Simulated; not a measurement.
The system is GaF.

```
CELL_PARAMETERS angstrom
0.00000 2.57696 2.57696
2.57696 0.00000 2.57696
2.57696 2.57696 0.00000
ATOMIC_POSITIONS crystal
Ga 0.25000 0.25000 0.25000
F 0.00000 0.00000 0.00000
```

The cell was built by a generator and needn't be a form met in nature.

* Program: an electronic-structure code
* Task: relaxation of cell and atoms
* Functional: PBEsol0
* Potentials or basis: built-in PAW
* Cutoff: 420 eV (not typed: the program's choice for these potentials)
* k mesh: 5 × 5 × 5
* Occupations: fermi-dirac, width 0.05 eV
* Spin: no spin polarisation

At the start: volume 17.11 Å³/atom.

Q: Where does the relaxation end?

A: It ends after 8 steps and the volume is 21.58 Å³/atom (+26.1 %); space group F-43m (No. 216, to 0.05 Å).

The path:
| step | energy change (eV) | largest force (eV/Å) | volume (Å³) |
| --- | --- | --- | --- |
| 1 | 0.0000 | 0.0000 | 34.23 |
| 2 | -0.1947 | 0.0000 | 38.56 |
| 3 | -0.2228 | 0.0000 | 41.02 |
| 4 | -0.2228 | 0.0000 | 41.35 |
| 5 | -0.2577 | 0.0000 | 41.35 |
| 6 | -0.2631 | 0.0000 | 42.53 |
| 7 | -0.2629 | 0.0000 | 43.15 |
| 8 | -0.2656 | 0.0000 | 43.15 |

Final structure:
```xyz
2
Lattice="0.0000 2.7839 2.7839 2.7839 0.0000 2.7839 2.7839 2.7839 0.0000" Properties=species:S:1:pos:R:3 pbc="T T T"
Ga    1.3919    1.3919    1.3919
F     0.0000    0.0000    0.0000
```

Caveat: the k mesh is coarse (spacing up to 0.42 Å⁻¹), so the values aren't converged, least of all with exact exchange; the volume moved by over 15 %; the plane-wave basis is chosen anew once the cell has moved, so the energies of steps on either side of that aren't comparable; the PAW data sets come from PBE, with cores solved anew for the run's functional, which leaves a small shift of forces and pressure.

Time and hardware: a run of the PBEsol0 cell relaxation behind this (2 atoms in its input) needed 2.4 min of wall time on 2 threads of Intel Xeon Platinum 8259CL (Skylake/Cascade Lake), with a peak memory of 0.91 GiB. Command: `dft run input.yaml --threads 2 --pin off --max-ram 5632MiB --backend cpu --events-out ev --progress --plain --runs-dir out`. The host was shared, and the program was a development build.
